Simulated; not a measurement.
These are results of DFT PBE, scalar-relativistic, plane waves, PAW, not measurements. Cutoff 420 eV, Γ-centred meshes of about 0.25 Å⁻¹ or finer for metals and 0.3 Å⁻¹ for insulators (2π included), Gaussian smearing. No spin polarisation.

These are static total energies at zero pressure.

Two forms of Al2GaN3 were relaxed alike.

A.

```
CELL_PARAMETERS angstrom
-1.57551 1.57551 6.66035
1.57551 -1.57551 6.66035
1.57551 1.57551 -6.66035
ATOMIC_POSITIONS crystal
Al 0.66858 0.66858 0.00000
Al 0.33142 0.33142 0.00000
Ga 0.00000 0.00000 0.00000
N 0.75000 0.25000 0.50000
N 0.08811 0.58811 0.50000
N 0.41189 0.91189 0.50000
```

B.

```
CELL_PARAMETERS angstrom
-1.57430 4.72234 2.22349
1.57430 -4.72234 2.22349
1.57430 4.72234 -2.22349
ATOMIC_POSITIONS crystal
Al 0.66743 0.99978 0.66766
Al 0.33212 0.99978 0.33234
Ga 0.00026 0.00026 0.00000
N 0.08596 0.25703 0.82893
N 0.42811 0.25703 0.17107
N 0.73612 0.23612 0.50000
```

Question: Which placement of the atoms is lower in energy, and by how much?

Answer: They are level within the accuracy (2 meV/atom apart, with B the lower in these runs). The two share one framework of sites and differ in which element sits where. A has Al and Ga ordered on zinc blende sites, space group I-4m2 (No. 119), 11.0 Å³/atom and a gap of 3.02 eV on its mesh; B has Al and Ga ordered on zinc blende sites, space group Imm2 (No. 44), 11.0 Å³/atom and a gap of 3.06 eV. Counting N atoms around Al and Ga (those within 1.25 times the shortest such distance or 1.15 times the sum of covalent radii), A and B both have Al 4, Ga 4. Both come from trial cells of a structure search, whose lowest cell (Cmc2_1, 11.0 Å³/atom) lies 14 meV/atom below the lower of the two.

Kohn–Sham gaps at this level usually fall short of measured ones. Cells relaxed within their symmetry can be saddle points.

Cost: 3 of the runs behind this (PBE cell relaxation; inputs of 6 to 12 atoms) took 2.1 to 4 min of wall time each, on one thread of Arm Neoverse N1. Launch command: `dft run input.yaml --threads 1 --pin off --max-ram 2560MiB --backend cpu --events-out ev --progress --plain --runs-dir out`. The hosts were shared, and the program was a development build.
